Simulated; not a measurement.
CaZr2N2 under compression: one row to predict

The cell was found from a structure generator's guess, not taken from experiment.

Level of theory: DFT PBE, scalar-relativistic, plane waves, PAW. Plane waves to 420 eV, a 12×12×2 mesh through Γ for the 10-atom cell and 0.10 eV Gaussian smearing; no spin polarisation.

```cif
data_structure
_symmetry_space_group_name_H-M 'P 1'
_symmetry_Int_Tables_number 1
_cell_length_a 3.3019
_cell_length_b 3.3019
_cell_length_c 16.8804
_cell_angle_alpha 90.000
_cell_angle_beta 90.000
_cell_angle_gamma 120.000
_cell_volume 159.39
loop_
_atom_site_label
_atom_site_type_symbol
_atom_site_fract_x
_atom_site_fract_y
_atom_site_fract_z
_atom_site_occupancy
Ca1 Ca 0.00000 0.00000 0.49653 1
Ca2 Ca 0.00000 0.00000 0.99653 1
Zr1 Zr 0.33333 0.66667 0.18451 1
Zr2 Zr 0.66667 0.33333 0.68451 1
Zr3 Zr 0.33333 0.66667 0.83489 1
Zr4 Zr 0.66667 0.33333 0.33489 1
N1 N 0.33333 0.66667 0.41034 1
N2 N 0.66667 0.33333 0.91034 1
N3 N 0.00000 0.00000 0.25805 1
N4 N 0.00000 0.00000 0.75805 1
```

The cell was set to several volumes, with shape and atoms relaxed at each where symmetry leaves them free. Pressure is positive in compression, and energies count from the lowest row. No row has a gap on its mesh.

| row | V (Å³/atom) | P (GPa) | ΔE (meV/atom) |
| --- | --- | --- | --- |
| 1 | 14.026 | 19.91 | 106.0 |
| 2 | 14.504 | 13.67 | 56.2 |
| 3 | 14.982 | ? | ? |
| 4 | 15.460 | 3.83 | 5.6 |
| 5 | 15.939 | 0.03 | 0.0 |
| 6 | 16.417 | -3.17 | 4.9 |
| 7 | 16.895 | -5.78 | 18.4 |
| 8 | 17.532 | -8.47 | 47.1 |

**Question.** Find B = −V·ΔP/ΔV from rows 4 and 6 and from rows 1 and 2, and from the two its slope B′ and its value B0 at zero pressure.

**Answer.** Rows 4 and 6 give −(15.460 + 16.417)/2 × (-3.17 − (3.83))/(16.417 − 15.460) = 116.6 GPa at a mean pressure of 0.33 GPa. Rows 1 and 2 give −(14.026 + 14.504)/2 × (13.67 − (19.91))/(14.504 − 14.026) = 186.2 GPa at a mean pressure of 16.79 GPa. So B′ = (186.2 − 116.6)/(16.79 − (0.33)) = 4.23 and B0 = 116.6 − 4.23 × (0.33) = 115.2 GPa. A third-order Birch–Murnaghan fit to all the energies gives B0 = 114.6 GPa and B′ = 4.9.

**Question.** Estimate the pressure and energy of row 3.

**Answer.** From row 5, V0 = 15.939 × (1 + (0.03)/115.2) = 15.943 Å³/atom. Murnaghan's form P = (B0/B′)·[(V0/V)^B′ − 1] gives (115.2/4.23) × [(15.943/14.982)^4.23 − 1] = 8.19 GPa; the computed pressure is 8.35 GPa, so the estimate is off by -0.16 GPa. The work of compression from row 4, with the mean of the two pressures, gives ΔE = 5.6 + (8.19 + 3.83)/2 × (15.460 − 14.982)/160.2 × 1000 = 23.5 meV/atom (1 eV/Å³ = 160.2 GPa); the computed value is 23.5 meV/atom.

All volumes keep the k mesh of the relaxed cell. A later test with randomly moved atoms came back to the same energy, though modes that don't fit the test's cell weren't probed.

Wall time of the runs with 10 atoms in the input, where recorded: PBE cell relaxation (2 runs), 35 s to 2.1 min each; PBE fixed-volume relaxation (7 runs), 82 s to 1.9 min each. They ran on one thread of Intel Xeon 6975P-C (Granite Rapids). Launch command: `dft run input.yaml --threads 1 --pin off --max-ram 2560MiB --backend cpu --events-out ev --progress --plain --runs-dir out`. Each time covers all that its run computed. The hosts were shared with other jobs. The program was a development build.
